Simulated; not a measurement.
Trial structures of In₂Te₂S: starts and ends

Method: DFT PBE, scalar-relativistic, plane waves, PAW. Settings: cutoff 420 eV, Γ-centred meshes spaced at most about 0.3 Å⁻¹, and about 0.25 Å⁻¹ or finer for metals (2π included), Gaussian smearing. No spin polarisation in the final relaxations.

Each guess was relaxed in cell and atoms at zero pressure, within the symmetry of its start. These are static total energies at zero pressure. Coordination counts S or Te atoms around In (for each partner element, those within 1.25 times its shortest distance or 1.15 times the sum of covalent radii, where it is the nearest in units of that sum or under 1.3; a plus sign parts groups by distance over the sum of covalent radii).

```
guess      made from  start group  V start (Å³/atom)  end group  V end (Å³/atom)  coordination at the end  gap on mesh (eV)  E over the lowest end (meV/atom)
    1    random cell       P4/mmm               32.7     P4/mmm             34.6                     In 2                 0                               520
    2  Sm2MgPd2 type       P4/mbm               32.8          ?                ?                        ?                 ?                                 ?
    3   Sr2ZnP2 type        P-6m2               32.7      P-6m2             30.2                     In 6                 0                               278
    4  Bi2Te2Se type         R-3m               30.9       R-3m             28.0                     In 3                 0                               336
    5    YFe2B2 type       I4/mmm               27.9     I4/mmm             29.4                     In 5                 0                               311
    6   Nd2SeO2 type        P-3m1               27.2      P-3m1             31.1                   In 3+3                 0                                 0
```

Guess 2 as it starts:

```xyz
10
Lattice="8.6931 0.0000 0.0000 0.0000 8.6931 0.0000 0.0000 0.0000 4.3413" Properties=species:S:1:pos:R:3 pbc="T T T"
In    5.8299    1.4833    2.1707
In    2.8632    7.2098    2.1707
In    1.4833    2.8632    2.1707
In    7.2098    5.8299    2.1707
Te    1.1296    5.4761    0.0000
Te    7.5635    3.2170    0.0000
Te    5.4761    7.5635    0.0000
Te    3.2170    1.1296    0.0000
S     0.0000    0.0000    0.0000
S     4.3465    4.3465    0.0000
```

Problem. Predict the end of this guess and its energy over the lowest end.

Solution. It ends in space group P4/mbm (No. 127), with a = 7.974 Å, c = 4.622 Å, 29.4 Å³/atom and no gap. It lies 281 meV/atom over the lowest end, within the noise of guess 3 and below guess 5. Counting S or Te atoms around In, this end has In 2+4 and the lowest (guess 6) has In 3+3.

```
In Te S
1.0
     7.97443    0.00000    0.00000
     0.00000    7.97443    0.00000
     0.00000    0.00000    4.62209
In Te S
4 4 2
Cartesian
  5.0602 1.0730 2.3110
  2.9143 6.9015 2.3110
  1.0730 2.9143 2.3110
  6.9015 5.0602 2.3110
  1.5367 5.5239 0.0000
  6.4377 2.4505 0.0000
  5.5239 6.4377 0.0000
  2.4505 1.5367 0.0000
  0.0000 0.0000 0.0000
  3.9872 3.9872 0.0000
```

The zero of energy is the elements' standard structures at the same level; no fitted shifts are applied.

Problem. Is the lowest end bound against the elements?

Solution. Yes: its formation energy is −0.26 eV/atom. It lies below the elements, which doesn't yet make it stable against other compounds or structures.

For metals, differences of a few meV/atom aren't resolved. No dispersion correction is applied, so the spacing and binding between layers, chains or molecules are poorly described (P-3m1), and this can change margins and order among such cells. These runs have no spin–orbit coupling, which can matter for Te. The reference forms of S and Te are held partly by dispersion forces, which this level lacks. Cells relaxed within their symmetry can be saddle points. A lower structure may well exist outside this small set. Some types were kept out of the candidates beforehand, so the set may lack a known form.

Time and hardware: 6 of the runs behind this (PBE cell relaxation; inputs of 5 to 10 atoms) took 2.7 to 14 min of wall time each (median 4.4 min), on one thread of Intel Xeon at 2.5 GHz (Skylake/Cascade Lake). Launch command: `dft run input.yaml --threads 1 --pin off --max-ram 2560MiB --backend cpu --events-out ev --progress --plain --runs-dir out`. The hosts were shared, so the times are rough. The program was a development build.
